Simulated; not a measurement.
Method: DFT PBE, scalar-relativistic, plane waves, PAW. All cells share a 420 eV cutoff and Γ-centred k meshes spaced about 0.3 Å⁻¹ or finer (0.25 for metals, 2π included). No spin polarisation in the final relaxations.

Temperature and zero-point effects are left out. All come from trial cells, and lower structures may exist.

Problem. Order these relaxed structures of Hf4Ge2W by energy, lowest first, with the energy over the lowest of them.
A.

Space group P4/mmm (No. 123). a = 4.419 Å, b = 4.419 Å, c = 7.196 Å, α = 90.00°, β = 90.00°, γ = 90.00°
```csv
atom,site,symmetry,x,y,z
Hf,4i,2mm.,0.0000,0.5000,0.2438
Ge,1c,4/mmm,0.5000,0.5000,0.0000
Ge,1d,4/mmm,0.5000,0.5000,0.5000
W,1b,4/mmm,0.0000,0.0000,0.5000
```

B.

Space group I4/mmm (No. 139). a = 3.470 Å, b = 3.470 Å, c = 22.078 Å, α = 90.00°, β = 90.00°, γ = 90.00°
| atom | site | symmetry | x | y | z |
| --- | --- | --- | --- | --- | --- |
| Hf | 4e | 4mm | 0.0000 | 0.0000 | 0.4299 |
| Hf | 4e | 4mm | 0.5000 | 0.5000 | 0.2084 |
| Ge | 4e | 4mm | 0.0000 | 0.0000 | 0.1386 |
| W | 2a | 4/mmm | 0.0000 | 0.0000 | 0.0000 |

C.

Space group P4/nmm:1 (No. 129). a = 3.449 Å, b = 3.449 Å, c = 22.389 Å, α = 90.00°, β = 90.00°, γ = 90.00°
```json
{"atom": "Hf", "site": "2c", "symmetry": "4mm", "x": "0.5000", "y": "0.0000", "z": "0.8956"}
{"atom": "Hf", "site": "2c", "symmetry": "4mm", "x": "0.5000", "y": "0.0000", "z": "0.7604"}
{"atom": "Hf", "site": "2c", "symmetry": "4mm", "x": "0.0000", "y": "0.5000", "z": "0.6776"}
{"atom": "Hf", "site": "2c", "symmetry": "4mm", "x": "0.0000", "y": "0.5000", "z": "0.5409"}
{"atom": "Ge", "site": "2c", "symmetry": "4mm", "x": "0.0000", "y": "0.5000", "z": "0.8296"}
{"atom": "Ge", "site": "2c", "symmetry": "4mm", "x": "0.5000", "y": "0.0000", "z": "0.6090"}
{"atom": "W", "site": "2c", "symmetry": "4mm", "x": "0.0000", "y": "0.5000", "z": "0.9672"}
```

D.

Space group I4/mcm (No. 140). a = 10.304 Å, b = 10.304 Å, c = 5.198 Å, α = 90.00°, β = 90.00°, γ = 90.00°
```
atom  site  symmetry       x       y       z
  Hf   16k       m.. 0.2862  0.5762  0.5000
  Ge    8h      m.2m  0.8412  0.3412  0.0000
   W    4b      -42m  0.0000  0.5000  0.2500
```

Solution. B (0 meV/atom), C (11 meV/atom), A (105 meV/atom), D (120 meV/atom). Forms: B I4/mmm; C P4/nmm; A P4/mmm; D I4/mcm. Counting Hf or W atoms around Ge (for each partner element, those within 1.25 times its shortest distance or 1.15 times the sum of covalent radii, where it is the nearest in units of that sum or under 1.3; a plus sign parts groups by distance over the sum of covalent radii; a slash parts the counts of unlike sites): B has Ge 10; C has Ge 10/8+2; A has Ge 8/8+4; D has Ge 10.

For metals, differences of a few meV/atom aren't resolved. These runs have no spin–orbit coupling, which can matter for Hf and W. With atoms moved at random, I4/mmm came back. Without a clear test, and held by symmetry: P4/nmm, P4/mmm and I4/mcm. Some types were kept out of the candidates beforehand, so the set may lack a known form.

Time and hardware: 8 of the runs behind this (PBE cell relaxation; inputs of 7 to 14 atoms) needed 98 s to 20 min of wall time each (median 3.9 min), on one thread of Intel Xeon at 2.7 GHz. Launch command: `dft run input.yaml --threads 1 --pin off --max-ram 2560MiB --backend cpu --events-out ev --progress --plain --runs-dir out`. The hosts were shared with other jobs. The program was a development build.
